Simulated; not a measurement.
# Pressure against volume in Ti2BN

It was reached by relaxing an invented guess, and it needn't be the stable form of this composition.

The calculation used DFT PBE, scalar-relativistic, plane waves, PAW. The final run on the 8-atom cell used 420 eV, a Γ-centred 10×10×10 mesh, 0.10 eV smearing and no spin polarisation.

Space group Cmcm (No. 63). a = 3.140 Å, b = 17.217 Å, c = 3.015 Å, α = 90.00°, β = 90.00°, γ = 90.00°
```json
{"atom": "Ti", "site": "4c", "symmetry": "m2m", "x": "0.0000", "y": "0.3074", "z": "0.2500"}
{"atom": "Ti", "site": "4c", "symmetry": "m2m", "x": "0.5000", "y": "0.4279", "z": "0.7500"}
{"atom": "B", "site": "4c", "symmetry": "m2m", "x": "0.0000", "y": "0.4728", "z": "0.2500"}
{"atom": "N", "site": "4c", "symmetry": "m2m", "x": "0.5000", "y": "0.3111", "z": "0.7500"}
```

The cell was set to several volumes, with shape and atoms relaxed at each where symmetry leaves them free. Pressure is positive in compression, and energies count from the lowest row. No row has a gap on its mesh.

| row | V (Å³/atom) | P (GPa) | ΔE (meV/atom) |
| --- | --- | --- | --- |
| 1 | 8.965 | 37.80 | 128.9 |
| 2 | 9.271 | 26.00 | 68.4 |
| 3 | 9.576 | ? | ? |
| 4 | 9.882 | 7.34 | 6.8 |
| 5 | 10.187 | 0.00 | 0.0 |
| 6 | 10.493 | -6.26 | 6.2 |
| 7 | 10.799 | -11.61 | 23.4 |
| 8 | 11.206 | -17.51 | 60.8 |

Question: Find B = −V·ΔP/ΔV from rows 4 and 6 and from rows 1 and 2, and from the two its slope B′ and its value B0 at zero pressure.

Answer: Rows 4 and 6 give −(9.882 + 10.493)/2 × (-6.26 − (7.34))/(10.493 − 9.882) = 226.8 GPa at a mean pressure of 0.54 GPa. Rows 1 and 2 give −(8.965 + 9.271)/2 × (26.00 − (37.80))/(9.271 − 8.965) = 351.6 GPa at a mean pressure of 31.90 GPa. So B′ = (351.6 − 226.8)/(31.90 − (0.54)) = 3.98 and B0 = 226.8 − 3.98 × (0.54) = 224.7 GPa. A third-order Birch–Murnaghan fit to all the energies gives B0 = 225.6 GPa and B′ = 4.2.

Question: Estimate the pressure and energy of row 3.

Answer: From row 5, V0 = 10.187 × (1 + (0.00)/224.7) = 10.187 Å³/atom. Murnaghan's form P = (B0/B′)·[(V0/V)^B′ − 1] gives (224.7/3.98) × [(10.187/9.576)^3.98 − 1] = 15.76 GPa; the computed pressure is 15.93 GPa, so the estimate is off by -0.17 GPa. The work of compression from row 4, with the mean of the two pressures, gives ΔE = 6.8 + (15.76 + 7.34)/2 × (9.882 − 9.576)/160.2 × 1000 = 28.9 meV/atom (1 eV/Å³ = 160.2 GPa); the computed value is 28.7 meV/atom.

All volumes keep the k mesh of the relaxed cell. A later test with randomly moved atoms came back to the same energy, though modes that don't fit the test's cell weren't probed.

Wall-clock times with 8 atoms in the input, where recorded: PBE fixed-volume relaxation (7 runs), 4.9 to 7.4 min each; PBE cell relaxation (2 runs), 3.5 to 10 min each. They ran on one thread of Intel Xeon at 2.5 GHz (Skylake/Cascade Lake). Launch command: `dft run input.yaml --threads 1 --pin off --max-ram 2560MiB --backend cpu --events-out ev --progress --plain --runs-dir out`. The times give a sense of scale, and aren't a controlled comparison. The hosts were shared with other jobs. The program was a development build.
